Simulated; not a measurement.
**Structure search for NaSe3**

Method: DFT PBE, scalar-relativistic, plane waves, PAW. Settings: cutoff 420 eV, Γ-centred meshes spaced at most about 0.3 Å⁻¹, and about 0.25 Å⁻¹ or finer for metals (2π included), Gaussian smearing. No spin polarisation.

Formation energies are uncorrected and refer to the elements' standard structures at the same level.

All energies are static (0 K, no zero-point motion). Larger cells and other orderings weren't all tried, so the list isn't exhaustive. The k mesh leaves some 4 meV/atom of noise in the energy of each metallic cell. In Pm-3m, I4/mmm, R-3m an odd number of electrons in the primitive cell allows no gap without spin; a larger cell or a magnetic state could open one. The reference form of Se is held partly by dispersion forces, which this level lacks.

Invented guesses were relaxed alike, and ends that match in structure were merged. ΔE counts from the first row. Coordination counts Se atoms around Na (those within 1.25 times the shortest such distance or 1.15 times the sum of covalent radii, 1.27 where that leaves under three; a plus sign parts nearer from farther groups). The ends were matched against large subsets of the Crystallography Open Database and the Materials Project, so a missing match doesn't prove that a structure is unreported.

```csv
#,reached from,type and space group,atoms,Å³/atom,coordination,ΔE (meV/atom),gap on mesh (eV),in databases
1,Cu3Au (L1_2) type (Pm-3m),Pm-3m (No. 221),4,21.5,Na 12,0,0.00,no match
2,TiAl3 (D0_22) type (I4/mmm),I4/mmm (No. 139),4,21.8,Na 4+8,3,0.00,no match
3,"perovskite family, tilts a-a-a-, changed on relaxing",R-3m (No. 166),4,24.6,Na 6,76,0.00,no match
```

The first two are tied within the noise. The first: Space group Pm-3m (No. 221), cubic, a = 4.411 Å. Around Na lie 12 Se at 3.12 Å; Se is surrounded by 4 Na at 3.12 Å and 8 Se at 3.12 Å. Its energy over the elements is −0.04 eV/atom. A negative formation energy is needed for stability but isn't enough: competing phases decide. An observed structure of this formula, if there is one, may be missing.

```cif
data_structure
_symmetry_space_group_name_H-M 'Pm-3m'
_symmetry_Int_Tables_number 221
_cell_length_a 4.4108
_cell_length_b 4.4108
_cell_length_c 4.4108
_cell_angle_alpha 90.000
_cell_angle_beta 90.000
_cell_angle_gamma 90.000
_cell_volume 85.81
loop_
_atom_site_label
_atom_site_type_symbol
_atom_site_symmetry_multiplicity
_atom_site_Wyckoff_symbol
_atom_site_fract_x
_atom_site_fract_y
_atom_site_fract_z
_atom_site_occupancy
Na1 Na 1 a 0.00000 0.00000 0.00000 1
Se1 Se 3 c 0.00000 0.50000 0.50000 1
```

The second: Space group I4/mmm (No. 139), tetragonal, a = 4.069 Å, c = 10.528 Å. Na is surrounded by 4 Se at 2.88 Å and 8 Se at 3.33 Å; Se on a site of symmetry 4/mmm is surrounded by 4 Na at 2.88 Å and 8 Se at 3.33 Å; Se on a site of symmetry -4m2 has 4 Se at 2.88 Å, 4 Na at 3.33 Å and 4 Se at 3.33 Å. Counting Se atoms around Na, the first has Na 12 and the second has Na 4+8. Cells relaxed within their symmetry can be saddle points.

```
CELL_PARAMETERS angstrom
-2.03439 2.03439 5.26407
2.03439 -2.03439 5.26407
2.03439 2.03439 -5.26407
ATOMIC_POSITIONS crystal
Na 0.00000 0.00000 0.00000
Se 0.50000 0.50000 0.00000
Se 0.25000 0.75000 0.50000
Se 0.75000 0.25000 0.50000
```
